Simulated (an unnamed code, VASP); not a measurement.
## CuO in VASP and in the unnamed code

The input POSCAR:

```
CuO
1.0
    3.2880244300      0.0000000000      0.0000000000
   -1.6440122100      2.8475126800      0.0000000000
    0.0000000000      0.0000000000      5.3850248600
Cu O
2 2
Direct
    0.6666666667      0.3333333333      0.0000000000
    0.3333333333      0.6666666667      0.5000000000
    0.6666666667      0.3333333333      0.6252000000
    0.3333333333      0.6666666667      0.1252000000
```

The input INCAR.step1:

```
ALGO = Normal
EDIFF = 1E-4
ENCUT = 520
GGA = PE
ISMEAR = -1
LASPH = True
LCHARG = False
LDAU = True
LDAUJ = 0 0
LDAUL = 2 -1
LDAUTYPE = 2
LDAUU = 5.3 0
LMAXMIX = 4
LREAL = False
LWAVE = True
NBANDS = 25
NELM = 150
PREC = Accurate
SIGMA = 0.05
```

INCAR.step2

```
ALGO = Normal
EDIFF = 1E-7
ENCUT = 520
ISIF = 2
ISMEAR = -1
ISTART = 1
LASPH = True
LCHARG = True
LDAU = True
LDAUJ = 0 0
LDAUL = 2 -1
LDAUPRINT = 1
LDAUTYPE = 2
LDAUU = 5.3 0
LELF = True
LMAXMIX = 4
LMIXTAU = True
LREAL = False
LVHAR = True
LWAVE = False
METAGGA = R2SCAN
NBANDS = 25
NELM = 150
PREC = Accurate
SIGMA = 0.05
```

The input KPOINTS:

```
k-points
0
Gamma
  9 9 5
```

Contents of input.yaml:

```yaml
crystal:
  lattice:
    - [3.28802443, 0.0, 0.0]
    - [-1.64401221, 2.84751268, 0.0]
    - [0.0, 0.0, 5.38502486]
  atoms:
    - { symbol: Cu, position: [0.6666666667, 0.3333333333, 0.0] }
    - { symbol: Cu, position: [0.3333333333, 0.6666666667, 0.5] }
    - { symbol: O, position: [0.6666666667, 0.3333333333, 0.6252] }
    - { symbol: O, position: [0.3333333333, 0.6666666667, 0.1252] }
hamiltonian:
  xc: r2scan
  pseudopotentials: { kind: paw }
  hubbard: { sites: [{ species: Cu, l: d, u_eff: 5.3 }] }
kpoints:
  mp_grid: { grid: [9, 9, 5] }
  band_path:
    path:
      - [[0.0, 0.0, 0.0], [0.5, 0.0, 0.0], [0.3333333333, 0.3333333333, 0.0], [0.0, 0.0, 0.0], [0.0, 0.0, 0.5], [0.5, 0.0, 0.5], [0.3333333333, 0.3333333333, 0.5], [0.0, 0.0, 0.5]]
      - [[0.5, 0.0, 0.5], [0.5, 0.0, 0.0]]
      - [[0.3333333333, 0.3333333333, 0.0], [0.3333333333, 0.3333333333, 0.5]]
    npoints: 14
scf:
  occupations: { method: fermi_dirac, width: 0.05 }
  n_extra_bands: 10
output:
  forces: true
  stress: true
  eigenvalues: true
  fatbands: false
  write_density: true
  write_potential: true
  elf: true
  volumetric_format: npy
```

Measurements of this composition are mostly on another form, of space group No. 15.

Alike in both runs: functional r2SCAN; k mesh 9 × 9 × 5; occupations fermi-dirac, width 0.05 eV; no spin polarisation; Hubbard terms Cu d U = 5.3 eV.

```csv
,VASP,unnamed code
version,VASP 6.6.1,unnamed code
potentials or method,"VASP PAW PBE potentials, release 64 (Cu, O)",unnamed-code PAW
plane-wave cutoff (eV),520,500
valence electrons in the cell,34,50
task,single point,band structure
```

The unnamed code gave:

```
gap on the k mesh at the Fermi level (eV)       : none
pressure (GPa)                                  : -11.6
largest component of the traceless stress (GPa) : 1.39
rms of the force components (eV/Å)              : 0.031
```

What did VASP give for the same quantities?

gap on the k mesh at the Fermi level (eV): none; pressure (GPa): -15.4; largest component of the traceless stress (GPa): 1.40; rms of the force components (eV/Å): 0.007.

The programs project onto different local orbitals, so the same U acts differently. Atom by atom the forces differ by 0.024 eV/Å (rms over components). A gap of «none» marks a metal or a gap that the smearing closes. The two sets of potentials don't hold the same shells in valence.

Caveats: the run has no spin polarisation; U without spin polarisation on a metal has little footing; the PAW data sets were made with another functional, which shifts forces and pressure a little (VASP); the PAW data sets come from PBE, with cores solved anew for the run's functional, which leaves a small shift of forces and pressure (unnamed code).

Run times:

|  | VASP | unnamed code |
| --- | --- | --- |
| wall time | not given | 16 s |
| run on | 1 core | 2 threads |
| processor | Intel Xeon 6975P-C (Granite Rapids) | Arm Neoverse V2 |
| launch command | `mpirun -np 1 vasp_std > vasp.out` | `dft run input.yaml --threads 2 --pin off --max-ram 5632MiB --backend cpu --events-out ev --progress --plain --runs-dir out` |

Each run was timed once on a host shared with other jobs, which can slow it. A run may also have computed things that aren't shown. The unnamed code was a development build.
